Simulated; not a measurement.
# MnGeO4: relaxation

The command:

```bash
dft run input.yaml --threads 2 --pin off --max-ram 4096MiB --backend cpu --events-out ev --progress --plain --runs-dir out
```

The input file (plane waves):

```yaml
crystal:
  lattice:
    - [3.64496, -0.00793, 0.000152]
    - [1.837884, -7.074114, 0.001329]
    - [-0.000219, 0.00093, -5.23544]
  atoms:
    - { symbol: O, position: [0.206971, 0.623872, 0.519138] }
    - { symbol: O, position: [0.804319, 0.379619, 0.013178] }
    - { symbol: O, position: [0.819836, 0.369674, 0.486362] }
    - { symbol: O, position: [0.181467, 0.624174, 0.981235] }
    - { symbol: Mn, position: [0.092663, 0.826131, 0.756906], spin: 4.5 }
    - { symbol: Mn, position: [0.924695, 0.166654, 0.244276], spin: 4.5 }
    - { symbol: Ge, position: [0.294898, 0.373517, 0.758861] }
    - { symbol: Ge, position: [0.678015, 0.623089, 0.249939] }
    - { symbol: O, position: [0.592293, 0.81503, 0.745157] }
    - { symbol: O, position: [0.411944, 0.177724, 0.253957] }
    - { symbol: O, position: [0.000893, 0.001667, 0.004252] }
    - { symbol: O, position: [0.986195, 0.997802, 0.49185] }
kpoints:
  mp_grid: { grid: [5, 3, 4], shift: [0.0, 0.5, 0.5] }
magnetization:
  spin_polarized: true
scf:
  occupations: { method: fermi_dirac }
  lower_state_search: "off"
hamiltonian:
  pseudopotentials: { kind: paw }
  xc: pbe
basis:
  ecutwfc: 420
  fft_grid_basis: typed
relax:
  max_steps: 60
  cell: { p_target: 0.0 }
  f_tol: 0.03
output:
  forces: true
  stress: true
  eigenvalues: true
  bader: false
  populations: true
  elf: true
  write_potential: true
  volumetric_format: npy
  dos:
    e_range: [-12, 8]
    de: 0.05
    projected: { site_lists: { Ge: [Ge], Mn: [Mn], O: [O] } }
  write_density: true
checkpoint:
  read: saved_state
```

Origin of the cell: a cell with some sites substituted, so it need not be a known compound.

The smearing width isn't typed, so it takes its default of 0.1 eV.

The saved state is a converged single point of the same cell. Its moments changed on the way.

Output (shortened):

```
Pseudopotentials: kind: paw
Pseudopotential: O, paw, valence charge 6, recommended cutoff 420 eV (normal), O.paw
Pseudopotential: Mn, paw, valence charge 15, recommended cutoff 420 eV (normal), Mn.paw
Pseudopotential: Ge, paw, valence charge 14, recommended cutoff 420 eV (normal), Ge.paw
Functional definition: PBE
  exchange = pbe_x(kappa = kappa, mu = beta*pi^2/3)
  correlation = pbe_c(beta = beta)
Crystal: 12 atoms, lattice volume = 134.919 Å³
Basis set: ecut = 420 eV, 2599 PW (Γ), exchange–correlation on 50×100×72 points (8 copies of the dense FFT grid, shifted against one another)
Bands: 70, of which v1, the nominal top of the filled ones, is band 53 counted from 1 (52 counted from 0)
Symmetry: 1 space group operations
[… 11 lines left out …]
Starting moments: Σ|m| = 9 μB on 2 of 12 sites; this step starts from the density that it was given
Functional: x = pbe(κ = 0.804, μ = 0.219515), c = pbe(β = 0.066725)
SCF iter   1: F=—  HF=-20919.249425 eV  Δρ=8.69e-3  dr2=1.23e-2  dr2_m=3.52e-2  M=0.136 μB ∫|m|=3.169 μB
SCF iter   2: F=—  HF=-20919.428194 eV  Δρ=6.14e-3  dr2=5.85e-3  dr2_m=1.73e-2  M=0.128 μB ∫|m|=3.170 μB
SCF iter   3: F=—  HF=-20919.545792 eV  Δρ=4.32e-3  dr2=5.29e-3  dr2_m=8.52e-3  M=0.141 μB ∫|m|=3.171 μB
SCF iter   4: F=—  HF=-20919.637336 eV  Δρ=2.09e-3  dr2=2.25e-3  dr2_m=4.09e-3  M=0.125 μB ∫|m|=3.167 μB
SCF iter   5: F=—  HF=-20919.667798 eV  Δρ=1.35e-3  dr2=4.87e-4  dr2_m=2.00e-3  M=0.136 μB ∫|m|=3.166 μB
SCF iter   6: F=—  HF=-20919.683374 eV  Δρ=9.17e-4  dr2=4.69e-5  dr2_m=9.86e-4  M=0.134 μB ∫|m|=3.168 μB
[… 6 lines left out …]
SCF iter  13: F=—  HF=-20919.699474 eV  Δρ=2.49e-5  dr2=1.98e-7  dr2_m=6.56e-7  M=0.135 μB ∫|m|=3.170 μB
SCF iter  14: F=—  HF=-20919.699476 eV  Δρ=4.97e-5  dr2=8.03e-6  dr2_m=2.50e-7  M=0.136 μB ∫|m|=3.171 μB  recentre
SCF iter  15: F=—  HF=-20919.699475 eV  Δρ=1.20e-5  dr2=4.08e-7  dr2_m=4.73e-8  M=0.136 μB ∫|m|=3.172 μB
SCF iter  16: F=—  HF=-20919.699476 eV  Δρ=1.74e-5  dr2=1.07e-6  dr2_m=5.73e-8  M=0.136 μB ∫|m|=3.171 μB  recentre
SCF iter  17: F=—  HF=-20919.699475 eV  Δρ=8.51e-6  dr2=2.96e-7  dr2_m=2.18e-8  M=0.136 μB ∫|m|=3.172 μB
SCF iter  18: F=-20919.699476 eV  HF=-20919.699476 eV  Δρ=5.17e-6  dr2=5.57e-8  dr2_m=9.24e-9  M=0.136 μB ∫|m|=3.172 μB
relax step   1: F+E_penalty+E_count = -20919.699476 eV  Δ(F+E_penalty+E_count) = +0.000e0 eV  max|allowed force component| = 1.792e0 eV/Å  Δτ_max = 0.0000 Å  P = -5.025 GPa  Ω = 134.919 Å³  ( […]
relax step   2: F+E_penalty+E_count = -20920.478171 eV  Δ(F+E_penalty+E_count) = -7.787e-1 eV  max|allowed force component| = 1.911e0 eV/Å  Δτ_max = 0.1958 Å  P = -3.654 GPa  Ω = 135.246 Å³ […]
relax step   3: F+E_penalty+E_count = -20921.225041 eV  Δ(F+E_penalty+E_count) = -7.469e-1 eV  max|allowed force component| = 5.720e-1 eV/Å  Δτ_max = 0.2000 Å  P = +0.118 GPa  Ω = 133.774 Å³ […]
relax step   4: F+E_penalty+E_count = -20921.400391 eV  Δ(F+E_penalty+E_count) = -1.754e-1 eV  max|allowed force component| = 5.406e-1 eV/Å  Δτ_max = 0.1789 Å  P = -0.342 GPa  Ω = 133.943 Å³ […]
relax step   5: F+E_penalty+E_count = -20921.454598 eV  Δ(F+E_penalty+E_count) = -5.421e-2 eV  max|allowed force component| = 3.938e-1 eV/Å  Δτ_max = 0.0859 Å  P = +0.591 GPa  Ω = 133.954 Å³ […]
relax step   6: F+E_penalty+E_count = -20921.535555 eV  Δ(F+E_penalty+E_count) = -8.096e-2 eV  max|allowed force component| = 2.021e-1 eV/Å  Δτ_max = 0.1355 Å  P = -0.057 GPa  Ω = 135.332 Å³ […]
relax step   7: F+E_penalty+E_count = -20921.622689 eV  Δ(F+E_penalty+E_count) = -8.713e-2 eV  max|allowed force component| = 3.320e-1 eV/Å  Δτ_max = 0.0971 Å  P = +0.064 GPa  Ω = 136.584 Å³ […]
relax step   8: F+E_penalty+E_count = -20921.992831 eV  Δ(F+E_penalty+E_count) = -3.701e-1 eV  max|allowed force component| = 4.633e-1 eV/Å  Δτ_max = 0.1968 Å  P = +0.191 GPa  Ω = 137.678 Å³ […]
relax step   9: F+E_penalty+E_count = -20922.215637 eV  Δ(F+E_penalty+E_count) = -2.228e-1 eV  max|allowed force component| = 5.109e-1 eV/Å  Δτ_max = 0.1075 Å  P = -0.496 GPa  Ω = 138.149 Å³ […]
relax step  10: F+E_penalty+E_count = -20922.476109 eV  Δ(F+E_penalty+E_count) = -2.605e-1 eV  max|allowed force component| = 7.566e-1 eV/Å  Δτ_max = 0.1888 Å  P = +1.737 GPa  Ω = 135.917 Å³ […]
relax step  11: F+E_penalty+E_count = -20922.529360 eV  Δ(F+E_penalty+E_count) = -5.325e-2 eV  max|allowed force component| = 1.751e0 eV/Å  Δτ_max = 0.1918 Å  P = -1.263 GPa  Ω = 135.349 Å³ […]
relax step  12: F+E_penalty+E_count = -20923.265235 eV  Δ(F+E_penalty+E_count) = -7.359e-1 eV  max|allowed force component| = 2.125e0 eV/Å  Δτ_max = 0.1926 Å  P = -2.717 GPa  Ω = 132.804 Å³ […]
[… 14 lines left out …]
relax step  27: F+E_penalty+E_count = -20924.820478 eV  Δ(F+E_penalty+E_count) = -3.144e-1 eV  max|allowed force component| = 2.614e-2 eV/Å  Δτ_max = 0.0000 Å  P = +2.906 GPa  Ω = 128.116 Å³  stress off target by 6.84e0 GPa […]
relax step  28: F+E_penalty+E_count = -20924.882717 eV  Δ(F+E_penalty+E_count) = -6.224e-2 eV  max|allowed force component| = 2.055e-1 eV/Å  Δτ_max = 0.0321 Å  P = -0.011 GPa  Ω = 130.837 Å³ […]
relax step  29: F+E_penalty+E_count = -20924.801583 eV  Δ(F+E_penalty+E_count) = +8.113e-2 eV  max|allowed force component| = 2.549e-1 eV/Å  Δτ_max = 0.0940 Å  P = -0.510 GPa  Ω = 132.665 Å³ […]
relax step  30: F+E_penalty+E_count = -20924.890498 eV  Δ(F+E_penalty+E_count) = -7.781e-3 eV  max|allowed force component| = 2.359e-1 eV/Å  Δτ_max = 0.0628 Å  P = -0.120 GPa  Ω = 131.144 Å³ […]
relax step  31: F+E_penalty+E_count = -20924.894129 eV  Δ(F+E_penalty+E_count) = -3.631e-3 eV  max|allowed force component| = 3.199e-2 eV/Å  Δτ_max = 0.0144 Å  P = -0.024 GPa  Ω = 131.073 Å³ […]
relax step  32: F+E_penalty+E_count = -20924.894329 eV  Δ(F+E_penalty+E_count) = -2.001e-4 eV  max|allowed force component| = 3.444e-2 eV/Å  Δτ_max = 0.0084 Å  P = +0.002 GPa  Ω = 131.036 Å³ […]
relax step  33: F+E_penalty+E_count = -20924.894402 eV  Δ(F+E_penalty+E_count) = -7.329e-5 eV  max|allowed force component| = 8.493e-3 eV/Å  Δτ_max = 0.0038 Å  P = +0.014 GPa  Ω = 131.053 Å³ […]
relax step  34: F+E_penalty+E_count = -20924.915920 eV  Δ(F+E_penalty+E_count) = -2.152e-2 eV  max|allowed force component| = 8.962e-3 eV/Å  Δτ_max = 0.0000 Å  P = +0.280 GPa  Ω = 131.053 Å³  stress off target by 5.95e-1 GPa […]
relax step  35: F+E_penalty+E_count = -20924.915061 eV  Δ(F+E_penalty+E_count) = +8.596e-4 eV  max|allowed force component| = 1.190e-2 eV/Å  Δτ_max = 0.0048 Å  P = -0.021 GPa  Ω = 131.371 Å³ […]
relax step  36: F+E_penalty+E_count = -20924.915100 eV  Δ(F+E_penalty+E_count) = -3.892e-5 eV  max|allowed force component| = 1.167e-2 eV/Å  Δτ_max = 0.0043 Å  P = +0.011 GPa  Ω = 131.368 Å³ […]
relax step  37: F+E_penalty+E_count = -20924.915060 eV  Δ(F+E_penalty+E_count) = +3.944e-5 eV  max|allowed force component| = 2.007e-3 eV/Å  Δτ_max = 0.0025 Å  P = +0.003 GPa  Ω = 131.381 Å³ […]
relax step  38: F+E_penalty+E_count = -20924.916902 eV  Δ(F+E_penalty+E_count) = -1.842e-3 eV  max|allowed force component| = 1.958e-3 eV/Å  Δτ_max = 0.0000 Å  P = +0.011 GPa  Ω = 131.381 Å³  stress off target by 3.40e-2 GPa […]
the starting moments were not kept: 1 of 2 ended reversed and 1 kept their direction, counting a site from 0.1 of the cell's largest site moment. The largest reversed, site 5 (counted from 0, […]
SCF 38 converged in 9 iterations: F = -20924.916902 eV  dr2 = 1.68e-11
basis re-selected at this cell: Δ(F+E_penalty+E_count) = -1.842e-3 eV, ΔP = +0.008 GPa vs the last step (what re-selecting the basis moved, of the pressure what is left beyond the Pulay corre […]
SCF converged after 9 iterations
Magnetization: 0.0739 μB (53.0369 up, 52.9631 down)
Absolute magnetization: 5.3176 μB (∫|ρ↑−ρ↓|, with the PAW one-centre terms)
Spin contamination: 2.5236 ħ² per cell (⟨S²⟩ above its minimum at these occupations)
Per-site moments (μB) at R_I (Å): [(-0.021391, 0.798264), (-0.020100, 0.758945), (0.008065, 0.795808), (0.007633, 0.767808), (2.016799, 0.731656), (-1.896211, 0.699783), (-0.006800, 0.757812) […]
Free energy (F): -20924.916902 eV
Harris-Foulkes:  -20924.916902 eV  (|F-HF|=0.00e0)
Internal energy: -20924.880829 eV  (E = F + TS)
E sigma→0 (E₀):  -20924.898866 eV
Entropy (-TS):   -0.036073 eV (-3.006 meV/atom)
Fermi energy:    8.676408 eV
--- Per-component energies (eV) ---
  E_band       = -1026.523236
  E_kinetic    = 2224.570502
  E_local      = -12857.310281  (includes V_loc(G=0)·N_el)
  E_nonlocal   = 1710.813091
  E_hartree    = 5287.855155
  E_xc         = -963.030974
  E_vxc        = -1166.781347  (∫ρ·V_xc dr)
  E_paw        = -7908.723729  (= ΣΔE_a)
  E_vpaw       = -1513.545827  (= ΣTr[D̂ρ^β])
  E_aug_tail   = 0.020308  (compensation charges beyond the density's cutoff)
  E_ewald      = -8419.074902
  E_smearing   = -0.036073  (= −TS)
  Σ components = -20924.916902   (vs F -20924.916902, Δ=0.00e0)
--- Forces (eV/Å), atoms counted from 1 ---
  atom   1  O      0.000769     0.000130    -0.000331
  atom   2  O      0.000198    -0.001945     0.000834
  atom   3  O      0.000335     0.000323     0.000870
  atom   4  O     -0.000336     0.000407    -0.000272
  atom   5  Mn     0.000627     0.001895    -0.000257
  atom   6  Mn    -0.000023    -0.000740    -0.000110
  atom   7  Ge    -0.000121     0.000178     0.000189
  atom   8  Ge     0.000549     0.001065    -0.000012
  atom   9  O     -0.001271    -0.001855    -0.000934
  atom  10  O     -0.000509    -0.000236    -0.001041
  atom  11  O     -0.000441    -0.000041     0.001958
  atom  12  O      0.000222     0.000817    -0.000894
  max |Σ_I F_I| component: 2.38e-6 eV/Å
--- Stress (GPa, compression-positive) ---
        0.017027       0.009001      -0.017495
        0.009001       0.007159      -0.004073
       -0.017495      -0.004073       0.007927
  P = ⅓ Tr σ = 0.0107 GPa (0.107 kbar)
--- Relaxed structure (35 steps of the walk, 34 accepted, 3 SCFs on fresh bases) ---
  F+E_penalty+E_count = -20924.916902 eV   max|allowed force component| = 1.958e-3 eV/Å   (the final SCF, on the basis selected at the relaxed cell)
  cell:  # Å, volume = 131.3808 Å³
    - [3.736360, 0.018088, -0.674424]
    - [1.832293, -7.499876, 0.218565]
    - [0.969593, 0.413785, -4.887853]
  atoms:
    - { symbol: O, position: [0.273617, 0.589995, 0.417125] }
    - { symbol: O, position: [1.035026, 0.348792, 0.084993] }
    - { symbol: O, position: [0.734511, 0.436397, 0.643940] }
    - { symbol: O, position: [-0.022270, 0.655745, 0.968979] }
    - { symbol: Mn, position: [0.045622, 0.831365, 0.688103] }
    - { symbol: Mn, position: [0.922131, 0.128945, 0.245626] }
    - { symbol: Ge, position: [0.196121, 0.423562, 0.727884] }
    - { symbol: Ge, position: [0.821801, 0.579301, 0.329879] }
    - { symbol: O, position: [0.586303, 0.790987, 0.609971] }
    - { symbol: O, position: [0.417812, 0.213033, 0.467243] }
    - { symbol: O, position: [-0.132541, 0.030884, -0.053949] }
    - { symbol: O, position: [1.116054, 0.949948, 0.375317] }
--- Löwdin populations: 12 sites ---
  site symbol       q [e]    m [muB]
     0      O      6.6877    -0.0222
     1      O      6.7261    -0.0318
     2      O      6.7220     0.0082
     3      O      6.7085     0.0134
     4     Mn     13.6778     2.3545
     5     Mn     13.6821    -2.2626
     6     Ge     12.5295    -0.0123
     7     Ge     12.5267     0.0063
     8      O      6.6671     0.0797
     9      O      6.6198    -0.0829
    10      O      6.5063     0.0398
    11      O      6.5015    -0.0084
  spilling = 0.004198 (of n_electrons = 106.000000)
```

Before:

Space group P1 (No. 1); the run's cell has a = 3.645 Å, b = 7.309 Å, c = 5.235 Å, α = 90.02°, β = 90.00°, γ = 75.31°. Shortest distances: Mn–O 1.71 Å, Ge–O 2.12 Å, O–O 2.42 Å, Ge–Mn 3.20 Å, Mn–Mn 3.51 Å, Ge–Ge 3.59 Å.

The relaxed structure.

Space group P1 (No. 1); the run's cell has a = 3.797 Å, b = 7.724 Å, c = 5.000 Å, α = 93.56°, β = 68.60°, γ = 77.07°. Shortest distances: Mn–O 1.70 Å, Ge–O 1.84 Å, O–O 2.46 Å, Ge–Ge 2.86 Å, Ge–Mn 2.97 Å, Mn–Mn 3.32 Å.

```yaml
Free_energy_lowered_by: 434.8 meV/atom
Volume_change: -2.62 %
Final_pressure: 0.01 GPa
Relaxation_steps_listed: 38
Formation_energy_elements_under_the_same_functional_gases_as_molecules_uncorrected: -1.456 eV/atom
Site_moments_at_the_end_small_spheres_which_read_low: Mn5 +2.0, Mn6 -1.9 μB
Total_moment: 0.07 μB
```

Caveats: a starting moment was lost; the k mesh is coarse if the cell is a metal; the magnetic state was chosen at the start cell and may not be the lowest after relaxing.

It ran for 39 min on 2 threads of Arm Neoverse V1, with other jobs on the host, peak memory 0.71 GiB, from a saved density.
